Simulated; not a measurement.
Method: DFT PBE, scalar-relativistic, plane waves, PAW. Settings: cutoff 420 eV, Γ-centred meshes spaced at most about 0.3 Å⁻¹ (2π included), Gaussian smearing. No spin polarisation.

Each guess is relaxed in cell and atoms at zero pressure, on a coarse mesh first where it starts far from rest and then on a converged one. The steps can't lower the symmetry of the start, but it can rise. Energies are static (0 K, no zero-point motion).

Two unrelaxed guesses for HfSn₃S₈:

A.

```
CELL_PARAMETERS angstrom
3.68025 0.00000 0.00000
-1.84012 3.18719 0.00000
0.00000 0.00000 24.95562
ATOMIC_POSITIONS crystal
Hf 0.00000 0.00000 0.50000
Sn 0.00000 0.00000 0.00000
Sn 0.00000 0.00000 0.25000
Sn 0.00000 0.00000 0.75000
S 0.33333 0.66667 0.05866
S 0.33333 0.66667 0.30866
S 0.33333 0.66667 0.55866
S 0.33333 0.66667 0.80866
S 0.66667 0.33333 0.19134
S 0.66667 0.33333 0.44134
S 0.66667 0.33333 0.69134
S 0.66667 0.33333 0.94134
```

B.

```
CELL_PARAMETERS angstrom
7.36049 0.00000 0.00000
-3.68025 6.37437 0.00000
0.00000 0.00000 6.23890
ATOMIC_POSITIONS crystal
Hf 0.00000 0.00000 0.00000
Sn 0.50000 0.50000 0.00000
Sn 0.50000 0.00000 0.00000
Sn 0.00000 0.50000 0.00000
S 0.66667 0.83333 0.23465
S 0.66667 0.33333 0.23465
S 0.16667 0.83333 0.23465
S 0.16667 0.33333 0.23465
S 0.83333 0.66667 0.76535
S 0.83333 0.16667 0.76535
S 0.33333 0.66667 0.76535
S 0.33333 0.16667 0.76535
```

Task: Where do they end, and which end is lower?

Result: A ends lower, by 47 meV/atom. A: P-3m1 at 24.4 Å³/atom → P-3m1 at 26.8 Å³/atom; B: P-3m1 at 24.4 Å³/atom → P-3m1 at 26.9 Å³/atom. Counting S atoms around Hf and Sn (those within 1.25 times the shortest such distance or 1.15 times the sum of covalent radii), the end of A and the end of B both have Hf 6, Sn 6. End of A. Conventional cell: a = 3.690 Å, c = 27.274 Å. Hf is surrounded by 6 S at 2.57 Å; Sn on a site of symmetry -3m is surrounded by 6 S at 2.60 Å; S on its first site has 3 Sn at 2.60 Å; 4 more sites not described. End of B. Conventional cell: a = 7.398 Å, c = 6.817 Å. Hf is surrounded by 6 S at 2.58 Å; Sn is surrounded by 6 S at 2.59–2.60 Å; S on a site of symmetry m has 1 Hf at 2.58 Å and 2 Sn at 2.60 Å; 1 more site not described.

Cells without such a test can be saddle points. Shaken at random and relaxed again, the end of B came back. No dispersion correction is applied, so the spacing and binding between layers, chains or molecules are poorly described (P-3m1 at 26.8 Å³/atom, P-3m1 at 26.9 Å³/atom), and this can change margins and order among such cells. Spin–orbit coupling, which can matter for Hf, is left out.
